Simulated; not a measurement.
# TaO2F: properties of a relaxed candidate

Aim: for this structure of TaO2F, see whether it has a gap, which orbitals make up the states near it and how charge is shared.

Computed with an electronic-structure code (DFT PBE, scalar-relativistic, plane waves, PAW, unless a step's input says otherwise).

1 further run of the same task is left out (set aside as unsound or not needed).

**1. The structure to begin with**

The structure is orthorhombic, space group Pmmn (No. 59). Conventional cell: a = 3.539 Å, b = 3.888 Å, c = 9.899 Å, α = 90.00°, β = 90.00°, γ = 90.00°. Ta (site symmetry mm2) has 1 F at 1.86 Å and 4 O at 1.93 to 1.94 Å as nearest neighbours. Around O (site symmetry mm2) lie 2 Ta at 1.93 Å. Around O (site symmetry mm2) lie 2 Ta at 1.94 Å. F (site symmetry mm2) is surrounded by 1 Ta at 1.86 Å.

As a file:

```
Ta O F
1.0
     3.53887    0.00000    0.00000
     0.00000    3.88847    0.00000
     0.00000    0.00000    9.89886
Ta O F
2 4 2
Direct
  0.50000 0.50000 0.71496
  0.00000 0.00000 0.28504
  0.00000 0.50000 0.63650
  0.50000 0.00000 0.36350
  0.00000 0.50000 0.28848
  0.50000 0.00000 0.71152
  0.50000 0.50000 0.90278
  0.00000 0.00000 0.09722
```

The cell was relaxed beforehand at this level, from a database cell with other species swapped in; it is a trial structure. At a tolerance of 0.02 Å it has space group Pmmn (No. 59); it has 17.03 Å³/atom, an uncorrected energy of -2.83 eV/atom over the elements.

**2. Bands, states and charges**

Contents of input.yaml:

```yaml
crystal:
  lattice:
    - [3.5388709226, 0.0, 0.0]
    - [0.0, 3.8884698363, 0.0]
    - [0.0, 0.0, 9.8988598336]
  atoms:
    - { symbol: Ta, position: [0.5, 0.5, 0.7149621233] }
    - { symbol: Ta, position: [0.0, 0.0, 0.2850378767] }
    - { symbol: O, position: [0.0, 0.5, 0.6365013842] }
    - { symbol: O, position: [0.5, 0.0, 0.3634986158] }
    - { symbol: O, position: [0.0, 0.5, 0.2884794414] }
    - { symbol: O, position: [0.5, 0.0, 0.7115205586] }
    - { symbol: F, position: [0.5, 0.5, 0.9027777325] }
    - { symbol: F, position: [0.0, 0.0, 0.0972222675] }
basis:
  ecutwfc: 420
kpoints:
  mp_grid: { grid: [6, 6, 4] }
  band_path:
    path:
      - [[0.0, 0.0, 0.0], [0.5, 0.0, 0.0], [0.5, 0.5, 0.0], [0.0, 0.5, 0.0], [0.0, 0.0, 0.0], [0.0, 0.0, 0.5], [0.5, 0.0, 0.5], [0.5, 0.5, 0.5], [0.0, 0.5, 0.5], [0.0, 0.0, 0.5]]
      - [[0.5, 0.0, 0.0], [0.5, 0.0, 0.5]]
      - [[0.0, 0.5, 0.0], [0.0, 0.5, 0.5]]
      - [[0.5, 0.5, 0.0], [0.5, 0.5, 0.5]]
    npoints: 14
hamiltonian:
  xc: pbe
scf:
  occupations: { method: gaussian, width: 0.02 }
  n_extra_bands: 20
output:
  forces: true
  stress: true
  eigenvalues: true
  populations: true
  dos: { projected: true, de: 0.02, nscf_kmesh: { grid: [9, 9, 6] } }
  bader: true
```

On the command line:

```
> dft run input.yaml --threads 1 --pin off --max-ram 2560MiB --backend cpu --events-out ev --progress --plain --runs-dir out
```

Log:

```text
Warning: RAYON_NUM_THREADS=1 ignored (pool sized by the plan → 1); use --threads N
scf.n_extra_bands = 20 over 32 filled bands (N_el = 64.0): the run solves 52 bands
Engine: dft, x86_64-unknown-linux-gnu
Pseudopotentials: kind: paw
Pseudopotential: Ta, paw, valence charge 13, recommended cutoff 420 eV (normal), Ta.paw
Pseudopotential: O, paw, valence charge 6, recommended cutoff 420 eV (normal), O.paw
Pseudopotential: F, paw, valence charge 7, recommended cutoff 420 eV (normal), F.paw
Functional definition: PBE
  parameter kappa = 0.804
  parameter beta = 0.06672455060314922
  exchange = pbe_x(kappa = kappa, mu = beta*pi^2/3)
  correlation = pbe_c(beta = beta)
Crystal: 8 atoms, lattice volume = 136.216 Å³
Basis set: ecut = 420 eV, 2675 PW (Γ), exchange–correlation on 48×54×144 points (8 copies of the dense FFT grid, shifted against one another)
Bands: 52, of which v1, the nominal top of the filled ones, is band 32 counted from 1 (31 counted from 0)
Symmetry: 8 space group operations
Space group: Pmmn (ITA 59), of the structure as read, at distance tolerance 5.1e-5 Å
k-points: 48 of 144
Non-local potential: Ta, projectors of the file, l = 0: 3, l = 1: 2, l = 2: 2, l = 3: 1
Non-local potential: O, projectors of the file, l = 0: 2, l = 1: 2, l = 2: 1
Non-local potential: F, projectors of the file, l = 0: 2, l = 1: 2, l = 2: 1
PAW form: soft (Blöchl's): semilocal exchange-correlation on the pseudo side does not see the compensation charge
PAW one-centre angular grid: Ta, 590 points (default); XC on 64 Gauss nodes
PAW one-centre angular grid: O, 110 points (default); XC on 64 Gauss nodes
PAW one-centre angular grid: F, 110 points (default); XC on 64 Gauss nodes
Initial density: superposition of atomic densities (neutral atoms: chi_scale 0, normalization atom), corrected by the library's trained network
Initial wavefunctions: pseudopotential atomic-orbital guess
Functional: x = pbe(κ = 0.804, μ = 0.2195149727645171), c = pbe(β = 0.06672455060314922)
SCF iter   1: F=—  HF=-23758.217364 eV  |F-HF|=—  |Δ(HF+E_count)|=         —  Δρ=4.12e-3  dr2=1.47e-2  ethr=1.77e-3  ⟨swp⟩=6.0  Hψ=10796  notcnv=0  defer=129
preconditioner: auto → Resta (q_TF=auto, 2.406 Å⁻¹)  ε∞=2.9  [insulator: Δε(μ)=2.706 eV  Ē_g=15.880 eV  σ=0.020 eV  W_gap=1.00  n_scr=30 (ndim 8)  ℏωp=22.0 eV  f_vac=0.257  D(μ)=0.00/eV (n_scr^D=0)  ε∞_Penn≈2.9]
SCF iter   2: F=—  HF=-23758.217239 eV  |F-HF|=—  |Δ(HF+E_count)|=   1.26e-4  Δρ=2.33e-3  dr2=3.51e-3  ethr=2.29e-5  ⟨swp⟩=2.1  Hψ=3885  notcnv=0  defer=630
SCF iter   3: F=—  HF=-23758.217196 eV  |F-HF|=—  |Δ(HF+E_count)|=   4.28e-5  Δρ=1.06e-3  dr2=6.92e-4  ethr=5.49e-6  ⟨swp⟩=2.0  Hψ=3028  notcnv=0  defer=630
SCF iter   4: F=—  HF=-23758.217508 eV  |F-HF|=—  |Δ(HF+E_count)|=   3.12e-4  Δρ=3.31e-4  dr2=8.45e-5  ethr=1.08e-6  ⟨swp⟩=2.5  Hψ=2817  notcnv=0  defer=630
SCF iter   5: F=—  HF=-23758.217887 eV  |F-HF|=—  |Δ(HF+E_count)|=   3.79e-4  Δρ=1.16e-4  dr2=1.54e-5  ethr=1.32e-7  ⟨swp⟩=2.0  Hψ=2732  notcnv=0  defer=630
SCF iter   6: F=—  HF=-23758.217888 eV  |F-HF|=—  |Δ(HF+E_count)|=   6.16e-7  Δρ=1.58e-5  dr2=3.02e-7  ethr=2.40e-8  ⟨swp⟩=2.0  Hψ=2605  notcnv=0  defer=630
SCF iter   7: F=-23758.217888 eV  HF=-23758.217888 eV  |F-HF|=6.19e-8  |Δ(HF+E_count)|=   4.87e-7  Δρ=5.22e-6  dr2=3.78e-8  ethr=1.56e-10  ⟨swp⟩=10.2  Hψ=12152  notcnv=0
SCF 1 converged in 7 iterations: F = -23758.217888 eV  dr2 = 3.78e-8
NSCF: frozen V_eff on 172 k-points
NSCF: frozen V_eff on 100 k-points
SCF converged after 7 iterations
Free energy (F): -23758.217888 eV
Harris-Foulkes:  -23758.217888 eV  (|F-HF|=6.19e-8)
Internal energy: -23758.217888 eV  (E = F + TS)
E sigma→0 (E₀):  -23758.217888 eV
Fermi energy:    4.926423 eV
--- Per-component energies (eV) ---
  E_band       = -792.696143
  E_kinetic    = 1831.833038
  E_local      = -6037.448961  (includes V_loc(G=0)·N_el)
  E_nonlocal   = 367.846661
  E_hartree    = 2263.630817
  E_xc         = -885.845662
  E_vxc        = -981.040594  (∫ρ·V_xc dr)
  E_paw        = -17826.849734  (= ΣΔE_a)
  E_vpaw       = -501.164710  (= ΣTr[D̂ρ^β])
  E_aug_tail   = 0.014008  (compensation charges beyond the density's cutoff)
  E_ewald      = -3471.398055
  E_smearing   = -0.000000  (= −TS)
  E_closure    = 0.000000  (closes the sum)
  Σ components = -23758.217888   (vs F -23758.217888, Δ=0.00e0)
--- Forces (eV/Å), atoms counted from 1 ---
  atom   1  Ta     0.00000000     0.00000000     0.00029983
  atom   2  Ta     0.00000000     0.00000000    -0.00029983
  atom   3  O      0.00000000     0.00000000     0.00095297
  atom   4  O      0.00000000     0.00000000    -0.00095297
  atom   5  O      0.00000000     0.00000000     0.00218765
  atom   6  O      0.00000000     0.00000000    -0.00218765
  atom   7  F      0.00000000     0.00000000     0.00044120
  atom   8  F      0.00000000     0.00000000    -0.00044120
  max |Σ_I F_I| component: 0.00e0 eV/Å
--- Stress (GPa, compression-positive) ---
       -0.005748       0.000000       0.000000
        0.000000      -0.002649       0.000000
        0.000000       0.000000       0.031590
  P = ⅓ Tr σ = 0.0077 GPa (0.077 kbar)
--- Band table (eV; the first three rows and the last of 48) ---
  k-point 0: bands = ["-64.2535", "-64.2535", "-31.1218", "-31.1204", "-30.7608", "-30.7606", "-30.6593", "-30.6591", "-18.7814", "-18.7023", "-14.0061", "-13.9426", "-13.3414", "-13.3258", "-1.4924", "-1.1477", "-1.0528", "-0.9516", "-0.2975", "-0.1026", "-0.0732", "0.4040", "0.4450", "0.6061", "1.2235", "1.3721", "2.3188", "2.4115", "2.8193", "2.8245", "2.8826", "2.9151", "6.2904", "6.3027", "7.1540", "7.1827", "8.0427", "9.8448", "10.2919", "10.5475", "10.6184", "10.6227", "11.5884", "11.7180", "11.7727", "15.7665", "16.0353", "16.2420", "17.6724", "17.9663", "18.2525", "18.8541"]
  k-point 1: bands = ["-64.2535", "-64.2535", "-31.1216", "-31.1205", "-30.7608", "-30.7606", "-30.6593", "-30.6591", "-18.7811", "-18.7026", "-14.0062", "-13.9425", "-13.3414", "-13.3257", "-1.4578", "-1.1910", "-1.0391", "-0.9676", "-0.2950", "-0.1005", "-0.0765", "0.4092", "0.4626", "0.5908", "1.2257", "1.3708", "2.3088", "2.4231", "2.8192", "2.8248", "2.8852", "2.9126", "6.2907", "6.3025", "7.1553", "7.1811", "8.2057", "9.4395", "10.2860", "10.5451", "10.6158", "10.6253", "11.5684", "11.6076", "12.4616", "14.8393", "16.0225", "16.9283", "17.5362", "18.2504", "18.3176", "18.6557"]
  k-point 2: bands = ["-64.2535", "-64.2535", "-31.1215", "-31.1206", "-30.7607", "-30.7606", "-30.6593", "-30.6591", "-18.7807", "-18.7030", "-14.0063", "-13.9424", "-13.3415", "-13.3257", "-1.4061", "-1.2512", "-1.0053", "-1.0035", "-0.2924", "-0.0986", "-0.0798", "0.4145", "0.4861", "0.5698", "1.2279", "1.3695", "2.3006", "2.4331", "2.8191", "2.8252", "2.8884", "2.9092", "6.2909", "6.3023", "7.1567", "7.1793", "8.5263", "8.9304", "10.3447", "10.4845", "10.6143", "10.6269", "11.5681", "11.5933", "13.3858", "13.8326", "16.0578", "16.9980", "17.8560", "18.2481", "18.5490", "18.5828"]
  k-point 47: bands = ["-64.2492", "-64.2492", "-31.0960", "-31.0960", "-30.9805", "-30.9805", "-30.7594", "-30.7594", "-18.7047", "-18.7047", "-12.9197", "-12.9197", "-11.9533", "-11.9533", "-2.0309", "-2.0309", "-1.3879", "-1.3879", "-1.0332", "-1.0332", "-0.8414", "-0.8414", "-0.7128", "-0.7128", "-0.5295", "-0.5295", "1.6389", "1.6389", "1.9670", "1.9670", "3.5605", "3.5605", "7.3283", "7.3283", "8.0217", "8.0217", "9.3324", "9.3324", "9.9236", "9.9236", "14.2034", "14.2034", "14.7229", "14.7229", "14.8193", "14.8193", "15.4148", "15.4148", "15.7785", "15.7785", "17.7356", "17.7356"]
--- Löwdin populations: 8 sites ---
  site symbol       q [e]
     0     Ta     11.1505
     1     Ta     11.1505
     2      O      6.6527
     3      O      6.6527
     4      O      6.6814
     5      O      6.6814
     6      F      7.3651
     7      F      7.3651
  spilling = 0.004696 (of n_electrons = 64.000000)
--- Bader charges: 8 sites ---
  site symbol  charge [e]  shift [e]
     0     Ta      2.9399     0.0081
     1     Ta      2.9399     0.0081
     2      O     -1.1630     0.0031
     3      O     -1.1631     0.0031
     4      O     -1.1678     0.0028
     5      O     -1.1679     0.0028
     6      F     -0.6090     0.0022
     7      F     -0.6090     0.0022
  estimated error of the sums over rays = 2.7e-4 e
```

It took 2.6 min on 1 thread of Intel Xeon at 2.70GHz, shared host; peak memory 0.87 GiB.

Per atom:

```
atom  Löwdin electrons  Bader charge (e)  Bader volume (Å³)
 Ta1             11.15             +2.94               11.2
 Ta2             11.15             +2.94               11.2
  O3              6.65             -1.16               18.1
  O4              6.65             -1.16               18.1
  O5              6.68             -1.17               17.1
  O6              6.68             -1.17               17.1
  F7              7.37             -0.61               19.1
  F8              7.37             -0.61               19.1
```

The Löwdin counts miss 0.30 of the 64 electrons, which the atomic orbitals do not span, so they are no charges.

From bands.tsv, the levels nearest the gap at the path's corners, in eV from the valence-band top:

```
point  band 29  band 30  band 31  band 32  band 33  band 34  band 35  band 36
    Γ    -0.74    -0.74    -0.68    -0.65     2.73     2.74     3.59     3.62
    X    -1.25    -1.25    -1.09    -1.09     3.17     3.17     3.71     3.71
    S    -1.56    -1.56     0.00     0.00     3.77     3.77     4.47     4.47
    Y    -2.27    -2.27    -0.92    -0.92     5.64     5.64     5.94     5.94
    Γ    -0.74    -0.74    -0.68    -0.65     2.73     2.74     3.59     3.62
    Z    -0.74    -0.74    -0.67    -0.65     2.73     2.74     3.59     3.62
    U    -1.25    -1.25    -1.09    -1.09     3.17     3.17     3.70     3.70
    R    -1.59    -1.59     0.00     0.00     3.77     3.77     4.46     4.46
    T    -2.27    -2.27    -0.93    -0.93     5.64     5.64     5.94     5.94
    Z    -0.74    -0.74    -0.67    -0.65     2.73     2.74     3.59     3.62
    X    -1.25    -1.25    -1.09    -1.09     3.17     3.17     3.71     3.71
    U    -1.25    -1.25    -1.09    -1.09     3.17     3.17     3.70     3.70
    Y    -2.27    -2.27    -0.92    -0.92     5.64     5.64     5.94     5.94
    T    -2.27    -2.27    -0.93    -0.93     5.64     5.64     5.94     5.94
    S    -1.56    -1.56     0.00     0.00     3.77     3.77     4.47     4.47
    R    -1.59    -1.59     0.00     0.00     3.77     3.77     4.46     4.46
```

Highest filled and lowest empty level along the path:

```
distance (1/Å)  highest filled (eV)  lowest empty (eV)
          0.00                -0.65               2.73
          0.25                -0.84               2.75
          0.51                -0.90               2.91
          0.76                -0.99               3.12
          1.00                -1.06               3.28
          1.23                -0.54               3.71
          1.46                -0.12               3.75
          1.70                 0.00               3.77
          1.95                -0.07               4.13
          2.20                -0.35               5.38
          2.46                -0.82               5.62
          2.70                -0.91               5.50
          2.93                -0.89               4.57
          3.16                -0.93               3.36
          3.39                -0.65               2.73
          3.48                -0.65               2.73
          3.57                -0.65               2.73
          3.66                -0.65               2.73
          3.84                -0.71               2.74
          4.09                -0.89               2.82
          4.34                -0.92               3.03
          4.60                -1.09               3.17
          4.83                -0.84               3.58
          5.06                -0.29               3.73
          5.29                -0.03               3.76
          5.53                -0.02               3.84
          5.78                -0.17               4.67
          6.04                -0.59               5.60
          6.29                -0.93               5.64
          6.52                -0.91               5.12
          6.75                -0.91               3.95
          6.98                -0.82               2.90
          7.12                -1.09               3.17
          7.21                -1.09               3.17
          7.30                -1.09               3.17
          7.39                -1.09               3.17
          7.46                -0.92               5.64
          7.55                -0.93               5.64
          7.64                -0.93               5.64
          7.73                -0.93               5.64
          7.80                 0.00               3.77
          7.89                 0.00               3.77
          7.98                 0.00               3.77
```

States per cell in windows of 1 eV, from dos.tsv and pdos.tsv (zero at the valence-band top):

```
from  to  total  Ta 5d  O 2p  F 2p
  -5  -4  10.28   2.04  3.05  4.79
  -4  -3   7.78   0.95  2.85  3.77
  -3  -2   5.06   0.50  3.70  0.68
  -2  -1   5.85   0.45  4.66  0.62
  -1   0   4.08   0.06  3.90  0.07
   0   1   0.03   0.00  0.03  0.00
   1   2   0.00   0.00  0.00  0.00
   2   3   0.28   0.26  0.01  0.01
   3   4   2.63   2.04  0.22  0.19
   4   5   4.76   3.26  0.68  0.28
   5   6   5.62   3.30  1.08  0.28
   6   7   3.11   1.69  0.62  0.14
   7   8   2.06   0.74  0.31  0.03
```

A further 31 or so states lie below the table's range.

**3. Changed: ecutwfc 51.4 Ry, preconditioner ldos**

Contents of input.yaml:

```yaml
crystal:
  lattice:
    - [3.5388709226, 0.0, 0.0]
    - [0.0, 3.8884698363, 0.0]
    - [0.0, 0.0, 9.8988598336]
  atoms:
    - { symbol: Ta, position: [0.5, 0.5, 0.7149621233] }
    - { symbol: Ta, position: [0.0, 0.0, 0.2850378767] }
    - { symbol: O, position: [0.0, 0.5, 0.6365013842] }
    - { symbol: O, position: [0.5, 0.0, 0.3634986158] }
    - { symbol: O, position: [0.0, 0.5, 0.2884794414] }
    - { symbol: O, position: [0.5, 0.0, 0.7115205586] }
    - { symbol: F, position: [0.5, 0.5, 0.9027777325] }
    - { symbol: F, position: [0.0, 0.0, 0.0972222675] }
basis:
  ecutwfc: "51.4 Ry"
kpoints:
  mp_grid: { grid: [6, 6, 4] }
hamiltonian:
  xc: pbe
scf:
  occupations: { method: gaussian, width: 0.02 }
  mixing: { preconditioner: ldos }
output:
  forces: true
  eigenvalues: true
  stress: true
```

On the command line:

```
> dft run input.yaml --threads 1 --pin off --max-ram 2560MiB --backend cpu --events-out ev --progress --plain --runs-dir out
```

Log (excerpt; [...] marks lines left out):

```text
Warning: RAYON_NUM_THREADS=1 ignored (pool sized by the plan → 1); use --threads N
[...]
[... 5 set-up lines as earlier in the session ...]
[...]
Crystal: 8 atoms, lattice volume = 136.216 Å³
Basis set: ecut = 699.3326265218916 eV, 5749 PW (Γ), exchange–correlation on 64×72×180 points (8 copies of the dense FFT grid, shifted against one another)
Bands: 40, of which v1, the nominal top of the filled ones, is band 32 counted from 1 (31 counted from 0)
[... 2 set-up lines as earlier in the session ...]
k-points: 48 of 144
[...]
SCF iter   8: F=-23758.256960 eV  HF=-23758.256960 eV  |F-HF|=1.15e-8  |Δ(HF+E_count)|=   7.55e-8  Δρ=5.56e-6  dr2=3.39e-8  ethr=1.56e-10  ⟨swp⟩=9.1  Hψ=7820  notcnv=0
[...]
SCF converged after 8 iterations
Free energy (F): -23758.256960 eV
[...]
E sigma→0 (E₀):  -23758.256960 eV
Fermi energy:    4.926639 eV
[...]
--- Forces (eV/Å), atoms counted from 1 ---
  atom   1  Ta     0.00000000     0.00000000     0.00172286
  atom   2  Ta     0.00000000     0.00000000    -0.00172286
  atom   3  O      0.00000000     0.00000000     0.00092644
  atom   4  O      0.00000000     0.00000000    -0.00092644
  atom   5  O      0.00000000     0.00000000     0.00182636
  atom   6  O      0.00000000     0.00000000    -0.00182636
  atom   7  F      0.00000000     0.00000000    -0.00121765
  atom   8  F      0.00000000     0.00000000     0.00121765
[...]
--- Stress (GPa, compression-positive) ---
       -0.010196       0.000000       0.000000
        0.000000      -0.010983       0.000000
        0.000000       0.000000       0.023367
  P = ⅓ Tr σ = 0.0007 GPa (0.007 kbar)
--- Band table (eV; the first three rows and the last of 48) ---
[...]
```

It took 24 s on 1 thread of Intel Xeon at 2.70GHz, shared host; peak memory 0.72 GiB.

```
    run     ending  energy change  pressure (GPa)  gap (eV)  force (eV/Å)  cycles     time
 step 2  converged              0             0.0      2.73          0.00       7  2.6 min
variant  converged  -4.9 meV/atom             0.0      2.73          0.00       8     24 s
```

Changing the cutoff and mixing moves the energy by -4.9 meV/atom. More plane waves (699.333 against 420 eV) lower the energy, so the reference carries about that much basis error.

**4. What came out**

| quantity | value |
| --- | --- |
| gap | 2.73 eV, indirect on the path |
| Bader charges | Ta +2.94, O -1.17 to -1.16, F -0.61 e |

It has a gap of 2.73 eV, with the valence top at S and the conduction bottom at Γ on the path. Of the projected weight, the top eV of the valence band is O 2p (96 %), and the lowest eV of the conduction band Ta 5d (87 %). By Bader's charges (2.9 e at most) the bonding is polar. Spin-orbit coupling is left out, which matters for the bands of Ta.
